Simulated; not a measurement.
**Zone-centre phonons of HfGe at 31 GPa: input and output**

These are results of DFT PBEsol, scalar-relativistic, plane waves, PAW, not measurements.

It can be run as:
```bash
dft run input.yaml --threads 1 --pin off --backend cpu --events-out ev --progress --plain --runs-dir out  # memory cap (--max-ram) not shown
```

Input (bare energies are in eV):
```yaml
crystal:
  lattice:
    - [0.0, 2.7504958732, 2.7504958732]
    - [2.7504958732, 0.0, 2.7504958732]
    - [2.7504958732, 2.7504958732, 0.0]
  atoms:
    - { symbol: Hf, position: [0.0, 0.0, 0.0] }
    - { symbol: Ge, position: [0.25, 0.25, 0.25] }
basis:
  ecutwfc: 420
kpoints:
  mp_grid: { grid: [10, 10, 10] }
hamiltonian:
  xc: pbesol
scf:
  occupations: { method: gaussian, width: 0.01 }
output:
  eigenvalues: true
phonons:
  method: dfpt
  eigenvectors: true
```

Results section of the output:
```
--- Phonons (Γ-DFPT): 2 representative perturbations + reference, on 102 of 1000 k-points (Σ response iterations 6) ---
  k mesh reduced under 8 symmetry operations, with k and −k counted as one. Each operation leaves every solved displacement unchanged or reverses it
  ASR residual: 1.214e-4 → 0.000e0 eV/Å²; symmetrization residual: 2.201e-6 eV/Å²
  ASR residual per site (eV/Å²): 1.21e-4 4.64e-7
  Γ frequencies (cm⁻¹): 0.00 0.00 0.00 280.84 280.84 280.84
  non-analytic LO–TO correction: not included (Born effective charges unavailable; polar crystals: no LO–TO splitting at Γ)
```

The cell was built by swapping an element in a database structure (itself possibly hypothetical) and relaxing; it need not be the stable form of this composition. In a metal, frequencies and elastic constants depend on the k mesh and the smearing, soft modes and shear constants most. Spin–orbit coupling is left out, which can shift energies with elements as heavy as these.

The PBEsol phonon run behind this took 39 s of wall time on one thread (processor not recorded). The program was a development build.
